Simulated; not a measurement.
# Two states of FeAsS

```
CELL_PARAMETERS angstrom
5.69808 0.06566 0.06915
0.06481 5.69967 0.02423
-2.10392 -0.00209 5.36093
ATOMIC_POSITIONS crystal
Fe 0.26040 0.00057 0.27944
Fe 0.72915 0.98054 0.70641
S 0.26429 0.49762 0.78162
Fe 0.73190 0.51363 0.19845
As 0.17156 0.34228 0.35137
As 0.84861 0.63482 0.63176
As 0.17042 0.14172 0.86944
As 0.85729 0.85657 0.13248
S 0.32407 0.62971 0.15931
S 0.62732 0.38221 0.81281
Fe 0.35237 0.85763 0.67052
S 0.64699 0.11632 0.31147
```

Method: PBE; PAW, plane waves to 420 eV, 4×3×4 (shifted by 0, 0.5, 0.5 steps) mesh, fermi-dirac occupations (width 0.1 eV), atoms fixed. The cell carries a charge of +1 e on a uniform background.

State A: Fe1 down, Fe2 down, Fe4 down, Fe11 down (collinear spin). State B: Fe1 down, Fe2 down, Fe4 up, Fe11 down (collinear spin).

Q: Which state is lower, and how do they differ?

A: State A is lower by 3.0 meV an atom at zero smearing; in free energy at this smearing B lies +2.2 meV an atom from A. So small a gap isn't resolved on this mesh where a state is a metal.

| state | free energy (meV/atom) | largest moment in a small sphere (μB) | net moment (μB/cell) | gap on mesh (eV) | pressure (GPa) | largest force (eV/Å) |
| --- | --- | --- | --- | --- | --- | --- |
| A | 0.0 | 2.40 | 5.00 | metal | n/a | 3.86 |
| B | 2.2 | 2.40 | 3.81 | metal | n/a | 3.90 |

Origin: a cell with a point defect, so it need not be a known compound. Caveats: semilocal functionals often miss the gap of such magnets; the k mesh is coarse if the cell is a metal; atoms or cell far from equilibrium; charged cell with a uniform background.

Of two timed runs behind this (inputs of 12 atoms), the shorter took 90 s of wall time and the longer 99 s, on 2 threads (processor not recorded). The program was a development build.
